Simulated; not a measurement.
Method: DFT PBE, scalar-relativistic, plane waves, PAW. All cells share a 420 eV cutoff and Γ-centred k meshes spaced at most about 0.3 Å⁻¹ (about 0.25 or finer for metals, 2π included). No spin polarisation.

All energies are static (0 K, no zero-point motion).

Question: Which of these relaxed structures of Cd3TeS2 is the lowest in energy?
A.

```cif
data_structure
_symmetry_space_group_name_H-M 'P6/mmm'
_symmetry_Int_Tables_number 191
_cell_length_a 7.0141
_cell_length_b 7.0141
_cell_length_c 3.5483
_cell_angle_alpha 90.000
_cell_angle_beta 90.000
_cell_angle_gamma 120.000
_cell_volume 151.18
loop_
_atom_site_label
_atom_site_type_symbol
_atom_site_symmetry_multiplicity
_atom_site_Wyckoff_symbol
_atom_site_fract_x
_atom_site_fract_y
_atom_site_fract_z
_atom_site_occupancy
Cd1 Cd 3 g 0.00000 0.50000 0.50000 1
Te1 Te 1 a 0.00000 0.00000 0.00000 1
S1 S 2 c 0.33333 0.66667 0.00000 1
```

B.

```cif
data_structure
_symmetry_space_group_name_H-M 'P-6m2'
_symmetry_Int_Tables_number 187
_cell_length_a 4.8743
_cell_length_b 4.8743
_cell_length_c 9.2795
_cell_angle_alpha 90.000
_cell_angle_beta 90.000
_cell_angle_gamma 120.000
_cell_volume 190.93
loop_
_atom_site_label
_atom_site_type_symbol
_atom_site_symmetry_multiplicity
_atom_site_Wyckoff_symbol
_atom_site_fract_x
_atom_site_fract_y
_atom_site_fract_z
_atom_site_occupancy
Cd1 Cd 1 b 0.00000 0.00000 0.50000 1
Cd2 Cd 1 c 0.33333 0.66667 0.00000 1
Cd3 Cd 1 d 0.33333 0.66667 0.50000 1
Te1 Te 1 a 0.00000 0.00000 0.00000 1
S1 S 2 i 0.66667 0.33333 0.38228 1
```

Answer: A. The other, B, lies 171 meV/atom higher. Forms: A P6/mmm; B P-6m2. Counting S or Te atoms around Cd (for each partner element, those within 1.25 times its shortest distance or 1.15 times the sum of covalent radii, where it is the nearest in units of that sum or under 1.3; the shortest distance is added where it exceeds 1.18 times the sum of covalent radii; a slash parts the counts of unlike sites): A has Cd 4; B has Cd 3/6 from 3.0 Å. B holds S–S pairs (shortest 2.18 Å); in A the shortest S–S distance is 3.55 Å. Both come from invented guesses. The lowest form computed isn't among them: it has Te and S ordered on rock salt sites, space group P-3m1 (No. 164), 23.3 Å³/atom and lies 0.31 eV/atom below the best shown.

Weakly bound directions are ill-defined at this level, which has no dispersion term (P-6m2), and this can change margins and order among such cells. These runs have no spin–orbit coupling, which can matter for Te. Cells relaxed within their symmetry can be saddle points. Some candidate types were left out of the draw beforehand, so a known form may be missing.
